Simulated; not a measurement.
# Nb started on a Ga site and Nb started on a Ga site, 4.50 Å apart on the ideal sites in zincblende GaN, 64 atoms, charge 0

All numbers come from an electronic-structure code (PAW, plane waves, no spin–orbit coupling) at the single k point (¼, ¼, ¼) without its symmetry partners. The atoms were relaxed with PBEsol in a fixed cell; other functionals are single points on those atoms unless said otherwise. The valence top and gap of the host come from its small cell on a dense mesh, with the band extrema sought between the mesh points, lined up by the mean potential, PBEsol gap 1.70 eV, r²SCAN gap 2.17 eV.

Relaxed structure:

```
CELL_PARAMETERS angstrom
8.99624 0.00000 0.00000
0.00000 8.99624 0.00000
0.00000 0.00000 8.99624
ATOMIC_POSITIONS crystal
Ga 0.99911 0.00026 0.00044
Ga 0.99956 0.00020 0.50047
Ga 0.99967 0.50002 0.00035
Ga 0.49907 0.00025 0.00042
Ga 0.49944 0.00025 0.50049
Ga 0.49955 0.50003 0.00036
Ga 0.24927 0.24858 0.00056
Ga 0.24892 0.24373 0.50265
Ga 0.24921 0.75087 0.99975
Ga 0.24965 0.75559 0.49737
Ga 0.74921 0.24856 0.00056
Ga 0.74895 0.24344 0.50277
Ga 0.74918 0.75091 0.99969
Ga 0.74957 0.75584 0.49727
Ga 0.24928 0.00039 0.24912
Ga 0.24924 0.99960 0.75120
Ga 0.24845 0.50172 0.24379
Ga 0.24994 0.49690 0.75626
Ga 0.74922 0.00040 0.24909
Ga 0.74920 0.99958 0.75120
Ga 0.74844 0.50183 0.24346
Ga 0.74991 0.49678 0.75650
Ga 0.99816 0.24582 0.24647
Ga 0.00000 0.24882 0.75051
Ga 0.00026 0.75042 0.24893
Ga 0.99765 0.75417 0.75486
Ga 0.49820 0.24581 0.24645
Ga 0.49987 0.24908 0.75028
Ga 0.50017 0.75021 0.24915
Ga 0.49769 0.75414 0.75483
Nb 0.01498 0.50271 0.50097
Nb 0.51590 0.50256 0.50100
N 0.12487 0.12384 0.12416
N 0.12312 0.12233 0.62720
N 0.12331 0.62673 0.12250
N 0.13153 0.63146 0.63226
N 0.62485 0.12382 0.12412
N 0.62304 0.12225 0.62727
N 0.62321 0.62680 0.12236
N 0.63189 0.63153 0.63240
N 0.37509 0.37470 0.12436
N 0.37189 0.37572 0.62371
N 0.37427 0.87494 0.12507
N 0.37468 0.87503 0.62516
N 0.87512 0.37470 0.12425
N 0.87199 0.37548 0.62391
N 0.87424 0.87497 0.12499
N 0.87469 0.87507 0.62513
N 0.37501 0.12411 0.37510
N 0.37422 0.12481 0.87516
N 0.37103 0.62349 0.37484
N 0.37473 0.62477 0.87575
N 0.87505 0.12399 0.37511
N 0.87419 0.12473 0.87522
N 0.87104 0.62372 0.37458
N 0.87479 0.62476 0.87580
N 0.13021 0.36919 0.36993
N 0.12296 0.37309 0.87765
N 0.12301 0.87730 0.37366
N 0.12445 0.87615 0.87636
N 0.63066 0.36902 0.36977
N 0.62286 0.37303 0.87775
N 0.62289 0.87746 0.37360
N 0.62442 0.87615 0.87635
```

Chemical potentials μ are those of reference phases of the elements at zero temperature by the same functional (the usual solids, diamond for C, grey Sn, and the molecules H2, N2, O2, F2, Cl2, Br2 and S8).

| functional | E(defect) − E(host) − Σ nμ + q·E_VBM (eV) | monopole (eV) | alignment (eV) | formation energy at E_F = VBM (eV) | moment (μB) | wall time, shared host |
| --- | --- | --- | --- | --- | --- | --- |
| PBEsol | 4.78 | 0.00 | 0.00 | 4.78 | 0 (no spin) | 11 s on NVIDIA GB300 (relaxation) |
| r²SCAN | 5.40 | 0.00 | 0.00 | 5.40 | 0 (no spin) | 5.7 s on NVIDIA GB300 |

r²SCAN one-electron levels near the gap (the ten most localised at most), from the host's valence top:

```tsv
level (eV)	spin	filling	atoms sharing it	element of the atom with most weight
-0.18	both	2.00	37.7	spread
-0.17	both	2.00	36.5	spread
```

The runs had no spin polarisation though PBEsol leaves holes or close levels at the Fermi level; a state of higher spin may be lower.

All elements are taken at their own reference at once; growth conditions shift these energies, within the limits that competing phases set.

One k point and a cell of this size can leave errors of several tenths of an eV in such numbers.

The listed levels are spread over many atoms and look like nitrogen-derived valence states of the host, with no localised Nb level among them. Nb brings two more valence electrons than the Ga it replaces, and with the valence states filled this surplus probably lies in Nb 4d states mixed with the conduction band. That would suggest donor behaviour, but the semilocal gap is well below the experimental one, so a d level that belongs inside the gap could appear as a resonance.

Both Nb atoms shift in nearly the same direction along the line joining them, each towards two of its nitrogen neighbours. The pair therefore doesn't contract into a Nb–Nb bond. Mixing of empty Nb 4d with filled N 2p states may drive the shift, though forced electron pairing could also contribute. Because the separation of 4.50 Å is half the cell edge, the periodic images turn the pair into an evenly spaced Nb chain, and the results don't isolate the interaction within a single pair.
